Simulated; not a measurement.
All numbers below come from an electronic-structure code, DFT PBE, scalar-relativistic, plane waves, PAW. Cutoff 420 eV, Γ-centred meshes of about 0.25 Å⁻¹ or finer for metals and 0.3 Å⁻¹ for insulators (2π included), Gaussian smearing. No spin polarisation.

These are static total energies at zero pressure.

Two forms of As2Se were relaxed alike.

A.

```yaml
crystal:
  lattice:
    - [3.89548, 0.00000, 0.00000]
    - [-1.94774, 3.37359, 0.00000]
    - [0.00000, 0.00000, 4.85347]
  atoms:
    - { symbol: As, position: [0.33333, 0.66667, 0.35438] }
    - { symbol: As, position: [0.66667, 0.33333, 0.64562] }
    - { symbol: Se, position: [0.00000, 0.00000, 0.00000] }
```

B.

```yaml
crystal:
  lattice:
    - [3.45519, -1.88799, 0.00000]
    - [3.45519, 1.88799, 0.00000]
    - [-0.90142, 0.00000, 5.08072]
  atoms:
    - { symbol: As, position: [0.63772, 0.63772, 0.86159] }
    - { symbol: As, position: [0.36228, 0.36228, 0.13842] }
    - { symbol: Se, position: [0.00000, 0.00000, 0.50000] }
```

Question: Which would you expect to be lower, and how large is the difference?

Answer: B is lower, by 9 meV/atom. A has the anti-cadmium iodide type, space group P-3m1 (No. 164), 21.3 Å³/atom and no gap on its mesh; B has space group C2/m (No. 12), 22.1 Å³/atom and no gap. Counting Se atoms around As (those within 1.25 times the shortest such distance or 1.15 times the sum of covalent radii; a plus sign parts nearer from farther groups; the shortest distance is added where it is long for a bond), A has As 3 from 2.8 Å and B has As 2+1. B holds As–As nets (shortest 2.57 Å); in A the shortest As–As distance is 2.66 Å, near bonding range too. The lower one is the more open, so pressure narrows the difference. Even the lower one lies +0.08 eV/atom against the reference forms of the elements (uncorrected), so neither is stable at this level. Both come from trial cells of a structure search, whose lowest cell (P-3m1, 24.1 Å³/atom) lies 137 meV/atom below the lower of the two.

The k mesh leaves some 4 meV/atom of noise in the energy of each metallic cell. Cells relaxed within their symmetry can be saddle points. Some types were kept out of the candidates beforehand, so the set may lack a known form.

The two cells are close in energy, and the small preference for B fits a partial Peierls-like distortion. In A each As has three equivalent Se neighbours at 2.8 Å, well beyond a normal As–Se single bond, and sixfold Se has more neighbours than its two-electron valence can serve with localised bonds. The p electrons are therefore probably shared along multicentre As–Se contacts, in keeping with the missing gap. B splits these contacts into 2+1 and has a shorter As–As contact, but the distortion doesn't go far enough to open a gap. Arsenic selenides normally favour threefold As and twofold Se with short covalent bonds, which suggests that both cells are too dense and overcoordinated.

The search's much lower and more open cell supports that reading. Its advantage over B exceeds B's height above the elements, so the instability of A and B doesn't carry over to the composition As2Se. Whether that cell would survive decomposition into arsenic and a selenium-richer selenide remains untested.

Run times: 3 of the runs behind this (PBE cell relaxation; inputs of 3 to 9 atoms) took 2.1 to 13 min of wall time each, on one thread of Intel Xeon at 2.5 GHz (Skylake/Cascade Lake). Launch command: `dft run input.yaml --threads 1 --pin off --max-ram 2560MiB --backend cpu --events-out ev --progress --plain --runs-dir out`. The hosts were shared, and the program was a development build.
